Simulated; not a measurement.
This run works on a generated trial structure, not on a known crystal.

Input and command of a plane-wave DFT calculation:

```yaml
crystal:
  lattice:
    - [-2.4732436, 2.4732436, 4.00071214]
    - [2.4732436, -2.4732436, 4.00071214]
    - [2.4732436, 2.4732436, -4.00071214]
  atoms:
    - { symbol: Ge, position: [0.0, 0.0, 0.0] }
    - { symbol: Ge, position: [0.75, 0.25, 0.5] }
    - { symbol: Ge, position: [0.25, 0.75, 0.5] }
    - { symbol: Pd, position: [0.5, 0.0, 0.5] }
    - { symbol: Pd, position: [0.0, 0.5, 0.5] }
    - { symbol: Pd, position: [0.5, 0.5, 0.0] }
basis:
  ecutwfc: 420
kpoints:
  mp_grid: { grid: [5, 5, 5] }
hamiltonian:
  xc: pbe
scf:
  occupations: { method: gaussian, width: 0.2 }
  lower_state_search: "off"
output:
  forces: true
  stress: true
  eigenvalues: true
relax:
  adjacent_minimum: "off"
  f_tol: 0.08
  max_steps: 16
  cell: { stress_tol: 0.8 }
```

```bash
dft run input.yaml --threads 1 --pin off --max-ram 2304MiB --backend cpu --events-out ev --progress --plain --runs-dir out
```

Processor: Intel(R) Xeon(R) Processor @ 2.30GHz, 1 thread, on a host shared with other jobs.

How long does it run, and how much memory does it take?

About 77 s, peak memory 0.55 GiB. It solves 58 bands at 18 k points (after reduction by symmetry) with about 2479 plane waves (on the last cell), in 66 SCF iterations over 10 ionic steps.
